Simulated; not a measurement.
Input

```yaml
crystal:
  lattice:
    - [3.5073057021, 0.0, 0.0]
    - [-1.7536528511, 3.0374158369, 0.0]
    - [0.0, 0.0, 5.8311916108]
  atoms:
    - { symbol: Sn, position: [0.3333333333, 0.6666666667, 0.25] }
    - { symbol: Sn, position: [0.6666666667, 0.3333333333, 0.75] }
hamiltonian:
  xc: pbe
  pseudopotentials:
    kind: paw
    paw:
      Sn: "pseudopotentials/Sn.paw"
basis:
  ecutwfc: 420
  fft_grid_basis: typed
kpoints:
  mp_grid: { grid: [12, 12, 7], shift: [0, 0, 0] }
magnetization:
  spin_polarized: false
scf:
  occupations: { method: fermi_dirac, width: 0.1 }
  lower_state_search: "off"
output:
  stress: true
  write_density: true
  write_potential: true
  elf: true
  volumetric_format: npy
```

Terminal output

```
Engine: dft, x86_64-unknown-linux-gnu
Pseudopotentials: kind: paw
Pseudopotential: Sn, paw, valence charge 14, recommended cutoff 420 eV (normal) 
Functional definition: PBE
  parameter kappa = 0.804
  parameter beta = 0.06672455060314922
  exchange = pbe_x(kappa = kappa, mu = beta*pi^2/3)
  correlation = pbe_c(beta = beta)
Crystal: 2 atoms, lattice volume = 62.121 Å³
Basis set: ecut = 420 eV, 1189 PW (Γ)
Bands: 18, of which v1, the nominal top of the filled ones, is band 14 counted from 1 (13 counted from 0)
Symmetry: 24 space group operations
Space group: P63/mmc (ITA 194), of the structure as read, at distance tolerance 4.0e-5 Å
k-points: 76 of 1008
Non-local potential: Sn, projectors of the file, l = 0: 2, l = 1: 2, l = 2: 2, l = 3: 2
PAW form: soft (Blöchl's): semilocal exchange-correlation on the pseudo side does not see the compensation charge
PAW one-centre angular grid: Sn, 590 points (default); XC on 64 Gauss nodes
Initial density: superposition of atomic densities (neutral atoms: chi_scale 0, normalization atom), corrected by the library's trained network
Initial wavefunctions: pseudopotential atomic-orbital guess
Functional: x = pbe(κ = 0.804, μ = 0.2195149727645171), c = pbe(β = 0.06672455060314922)
SCF iter   1: F=—  HF=-12048.215764 eV  |F-HF|=—  |Δ(HF+E_count)|=         —  Δρ=8.83e-4  dr2=3.16e-4  ethr=1.77e-3  ⟨swp⟩=5.6  Hψ=6688  notcnv=0
SCF iter   2: F=—  HF=-12048.214569 eV  |F-HF|=—  |Δ(HF+E_count)|=   1.19e-3  Δρ=5.27e-4  dr2=1.01e-4  ethr=1.13e-6  ⟨swp⟩=2.3  Hψ=3091  notcnv=0
SCF iter   3: F=—  HF=-12048.214683 eV  |F-HF|=—  |Δ(HF+E_count)|=   1.14e-4  Δρ=2.96e-4  dr2=3.61e-5  ethr=3.61e-7  ⟨swp⟩=2.8  Hψ=2329  notcnv=0
SCF iter   4: F=—  HF=-12048.214742 eV  |F-HF|=—  |Δ(HF+E_count)|=   5.96e-5  Δρ=7.34e-5  dr2=2.51e-6  ethr=1.29e-7  ⟨swp⟩=3.0  Hψ=2560  notcnv=0
SCF iter   5: F=—  HF=-12048.214741 eV  |F-HF|=—  |Δ(HF+E_count)|=   1.19e-6  Δρ=1.55e-5  dr2=1.42e-7  ethr=8.97e-9  ⟨swp⟩=2.0  Hψ=2429  notcnv=0
SCF iter   6: F=-12048.214741 eV  HF=-12048.214741 eV  |F-HF|=5.97e-10  |Δ(HF+E_count)|=   3.01e-8  Δρ=1.69e-6  dr2=1.59e-9  ethr=3.57e-10  ⟨swp⟩=9.7  Hψ=9659  notcnv=0
SCF 1 converged in 6 iterations: F = -12048.214741 eV  dr2 = 1.59e-9
SCF converged after 6 iterations
Free energy (F): -12048.214741 eV
Harris-Foulkes:  -12048.214741 eV  (|F-HF|=5.97e-10)
Internal energy: -12048.162635 eV  (E = F + TS)
E sigma→0 (E₀):  -12048.188688 eV
Entropy (-TS):   -0.052106 eV (-26.053 meV/atom)
Fermi energy:    9.004582 eV
--- Per-component energies (eV) ---
  E_band       = -210.894046
  E_kinetic    = 368.708013
  E_local      = -1830.972575  (includes V_loc(G=0)·N_el)
  E_nonlocal   = -65.796168
  E_hartree    = 1105.869521
  E_xc         = -764.428197
  E_vxc        = -190.657080  (∫ρ·V_xc dr)
  E_paw        = -8268.486444  (= ΣΔE_a)
  E_vpaw       = -703.914491  (= ΣTr[D̂ρ^β])
  E_aug_tail   = -0.000001  (compensation charges beyond the density's cutoff)
  E_ewald      = -2593.056785
  E_smearing   = -0.052106  (= −TS)
  E_closure    = 0.000000  (closes the sum)
  Σ components = -12048.214741   (vs F -12048.214741, Δ=0.00e0)
--- Stress (GPa, compression-positive) ---
       -3.796137      -0.000000       0.000000
       -0.000000      -3.796137       0.000000
        0.000000       0.000000      -4.212924
  P = ⅓ Tr σ = -3.9351 GPa (-39.351 kbar)
--- Band table (eV; the first three rows and the last of 76) ---
  k-point 0: bands = ["-12.4866", "-12.4781", "-12.4760", "-12.4760", "-12.4701", "-12.4701", "-12.4457", "-12.4457", "-12.3887", "-12.3887", "-1.1827", "2.2810", "5.0514", "14.2230", "14.2230", "15.5151", "15.6785", "15.6785"]
  k-point 1: bands = ["-12.4860", "-12.4784", "-12.4779", "-12.4779", "-12.4714", "-12.4714", "-12.4407", "-12.4407", "-12.3906", "-12.3906", "-1.0918", "1.8285", "5.6900", "14.2918", "14.2918", "14.4903", "15.6146", "15.6146"]
  k-point 2: bands = ["-12.4845", "-12.4805", "-12.4805", "-12.4792", "-12.4746", "-12.4746", "-12.4295", "-12.4295", "-12.3961", "-12.3961", "-0.8198", "1.0165", "7.0574", "12.5883", "14.4892", "14.4892", "15.4215", "15.4215"]
  k-point 75: bands = ["-12.4834", "-12.4834", "-12.4613", "-12.4369", "-12.4278", "-12.4275", "-12.4275", "-12.4243", "-12.3863", "-12.3863", "3.7444", "3.7444", "6.6805", "6.6805", "7.1869", "7.7859", "13.1302", "13.1302"]
```

Command:

```sh
dft run input.yaml --threads 1 --pin off --max-ram 3584MiB --backend cpu --events-out ev --progress --plain --runs-dir out
```

On 1 thread of Intel(R) Xeon(R) Platinum 8259CL CPU @ 2.50GHz (Skylake/Cascade Lake) (shared host) this took about 8.6 s of wall time and 7.8 s of CPU time.
